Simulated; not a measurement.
Method: PBE, no spin polarisation; PAW, plane waves to 420 eV, 4×4×3 (shifted by 0, 0.5, 0.5 steps) mesh, fermi-dirac occupations (width 0.1 eV), atoms fixed.

Computed maps in the lattice plane spanned by a (left to right, 5.32 Å, 16 points from zero) and b (bottom to top, 5.05 Å, 15 points from zero), 121° apart, at height 0.668 along c. The fields are smooth PAW ones with compensation charges, not the true ones near nuclei.

Valence density. Digits on a logarithmic scale: 0 up to 0.03 e/Å³, each further digit a factor of 1.6, 9 from 1.3 e/Å³ up:
```
4699986457999854
6999986679999754
8999976799999645
8999877899996435
7887767788753235
5666777665421124
3457886532100012
3589996410000001
5899995200000002
7999974100000013
8999852000000025
7997531000000135
6665332100012335
4445553211345544
3467765334678754
```

ELF. Ten even steps from '0' (0.00) to '9' (0.84):
```
1699985237999940
6976885379769920
9946984698589603
9989863799998107
9986533689983028
7522564345530037
1026984111100022
0389995100000000
5985796200000001
9954995100000015
9989972000000016
9999510000000015
5652001100011002
1101465200366410
0158985113799830
```

Q: The cell is BaZrP₂O₇. Which atoms lie within 0.2 Å of this plane, and where (fractions of a and b)?

A: O at (0.17, 0.34), O at (0.66, 0.84), O at (0.15, 0.82). The whole cell:
```
CELL_PARAMETERS angstrom
5.31692 0.03601 -0.11662
-2.62727 4.30946 0.00210
-0.17481 -0.09729 8.11030
ATOMIC_POSITIONS crystal
Ba 0.01855 0.02522 0.99594
P 0.36661 0.69809 0.75286
P 0.65951 0.29864 0.28065
O 0.37073 0.67962 0.92578
O 0.63861 0.33462 0.04980
Zr 0.99480 0.01490 0.48952
O 0.16665 0.34362 0.66831
O 0.65649 0.83604 0.68914
O 0.15012 0.82377 0.68417
O 0.36035 0.15611 0.34207
O 0.83787 0.63148 0.32146
```

Origin: a cell with a point defect, so it need not be a known compound. Caveats: atoms or cell far from equilibrium.

Timing: the run behind this (11 atoms in its input) took 10 s on 2 threads (processor not recorded). The program was a development build.
